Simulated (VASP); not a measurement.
## CrN under changes of volume

One of the cells (8.052 Å³/atom); the others are scaled copies at fixed shape and fractional positions:

```
CELL_PARAMETERS angstrom
2.52530 0.00000 0.00000
0.00000 2.52530 0.00000
0.00000 0.00000 2.52530
ATOMIC_POSITIONS crystal
Cr 0.50000 0.50000 0.50000
N 0.00000 0.00000 0.00000
```

The cell was built by a generator and needn't be a form met in nature.

| Quantity | Value |
| --- | --- |
| Program | VASP 6.6.1 |
| Functional | PBE |
| Potentials or basis | VASP PAW PBE potentials, release 64 (Cr_pv, N) |
| Cutoff | 520 eV |
| k mesh | 11 × 11 × 11 |
| Occupations | fermi-dirac, width 0.05 eV |
| Spin | collinear spin, ferromagnetic start |
| Starting moments | [3.0, 0.0] μB |

```tsv
volume (Å³/atom)	energy over the lowest point (meV/atom)	pressure (GPa)	moment (μB per cell)
7.421	29.79	22.8	0.80
7.578	?	?	?
7.736	0.65	6.9	0.84
8.052	0.00	-5.9	0.90
8.210	8.22	-11.0	0.94
8.368	21.10	-15.6	0.99
```

Q: What does the run at 7.578 Å³/atom give?

A: Energy over the lowest point 11.25 meV/atom; pressure 14.4 GPa; moment 0.83 μB per cell.

Worked out: A Birch-Murnaghan fit of order 3 (a polynomial in V^(-2/3)) to the other rows has its minimum at 7.90 Å³/atom with B0 = V·E''(V) = 313 GPa and B' = 5.9. It gives 11.20 meV/atom at 7.578 Å³/atom, against the run's 11.25, and -dE/dV = 14.7 GPa, against 14.4. A parabola through the other rows of the moment, of slope 0.119 μB per Å³/atom there, gives 0.82 μB, against the run's 0.83.

Energies are extrapolated to zero smearing.

Caveats: a cell with one magnetic atom can't hold antiferromagnetic order, which such compounds often take.

Cost: 6 timed runs behind this (PBE equation of state; inputs of 2 atoms) needed 21 to 31 s of wall time each (median 25 s), on one MPI rank of Intel Xeon 6975P-C (Granite Rapids). Launch command: `mpirun -np 1 vasp_std > vasp.out`. The hosts were shared with other jobs.
